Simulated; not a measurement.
## Energy ranking of CaLuH5 structures

Method: DFT PBE, scalar-relativistic, plane waves, PAW. All cells share a 420 eV cutoff and Γ-centred k meshes spaced at most about 0.3 Å⁻¹ (about 0.25 or finer for metals, 2π included). No spin polarisation.

Energies over the elements count from the elements' standard structures at the same level (H₂ as a molecule), with no fitted energy shifts.

These are static total energies at zero pressure. Larger cells and other orderings weren't all tried, so the list isn't exhaustive. With hydrogen, zero-point motion can shift formation energies by some tens of meV/atom.

Invented guesses were relaxed alike, and ends that match in structure were merged. ΔE counts from the first row. Coordination counts H atoms around Ca and Lu (those within 1.25 times the shortest such distance or 1.15 times the sum of covalent radii; a plus sign parts nearer from farther groups). The ends were matched against large subsets of the Crystallography Open Database and the Materials Project, so a missing match doesn't prove that a structure is unreported.

```csv
#,reached from,type and space group,atoms,Å³/atom,coordination,ΔE (meV/atom),gap on mesh (eV),in databases
1,YGa5Co type (P4/mmm),P4/mmm (No. 123),7,10.3,"Ca 8, Lu 12",0,0.00,no match
2,GdIn5Rh type (P4/mmm),P4/mmm (No. 123),7,11.3,"Ca 4+8, Lu 8",10,0.00,no match
3,random cell,F-43m (No. 216),7,11.0,"Ca 16, Lu 12+6",1002,0.00,no match
```

The lowest: Space group P4/mmm (No. 123), tetragonal, a = 3.372 Å, c = 6.316 Å. Ca has 8 H at 2.31 Å and 2 Lu at 3.16 Å; Lu has 12 H at 2.31–2.38 Å and 2 Ca at 3.16 Å; H on a site of symmetry 2mm is surrounded by 2 Lu at 2.31 Å, 6 H at 2.31–2.38 Å and 2 Ca at 2.31 Å; H on a site of symmetry 4/mmm has 8 H at 2.31 Å and 4 Lu at 2.38 Å. Its energy over the elements is −0.29 eV/atom. A negative formation energy is needed for stability but isn't enough: competing phases decide. An observed structure of this formula, if there is one, may be missing.

```
Ca Lu H
1.0
     3.37215    0.00000    0.00000
     0.00000    3.37215    0.00000
     0.00000    0.00000    6.31622
Ca Lu H
1 1 5
Cartesian
  0.0000 0.0000 3.1581
  0.0000 0.0000 0.0000
  0.0000 1.6861 1.5760
  0.0000 1.6861 4.7402
  1.6861 0.0000 1.5760
  1.6861 0.0000 4.7402
  1.6861 1.6861 0.0000
```

The second: Space group P4/mmm (No. 123), tetragonal, a = 3.437 Å, c = 6.679 Å. Ca is surrounded by 4 H at 2.43 Å, 8 H at 2.67 Å and 2 Lu at 3.34 Å; Lu has 8 H at 2.16 Å and 2 Ca at 3.34 Å; around H on a site of symmetry 2mm lie 2 Lu at 2.16 Å, 4 H at 2.43 Å, 3 H at 2.60–2.67 Å and 2 Ca at 2.67 Å; H on a site of symmetry 4/mmm has 4 Ca at 2.43 Å and 8 H at 2.67 Å. Counting H atoms around Ca and Lu, the first has Ca 8, Lu 12 and the second has Ca 4+8, Lu 8. Cells relaxed within their symmetry can be saddle points.

```cif
data_structure
_symmetry_space_group_name_H-M 'P 1'
_symmetry_Int_Tables_number 1
_cell_length_a 3.4365
_cell_length_b 3.4365
_cell_length_c 6.6785
_cell_angle_alpha 90.000
_cell_angle_beta 90.000
_cell_angle_gamma 90.000
_cell_volume 78.87
loop_
_atom_site_label
_atom_site_type_symbol
_atom_site_fract_x
_atom_site_fract_y
_atom_site_fract_z
_atom_site_occupancy
Ca1 Ca 0.00000 0.00000 0.00000 1
Lu1 Lu 0.00000 0.00000 0.50000 1
H1 H 0.00000 0.50000 0.30516 1
H2 H 0.00000 0.50000 0.69484 1
H3 H 0.50000 0.00000 0.30516 1
H4 H 0.50000 0.00000 0.69484 1
H5 H 0.50000 0.50000 0.00000 1
```

Some types were kept out of the candidates beforehand, so the set may lack a known form.
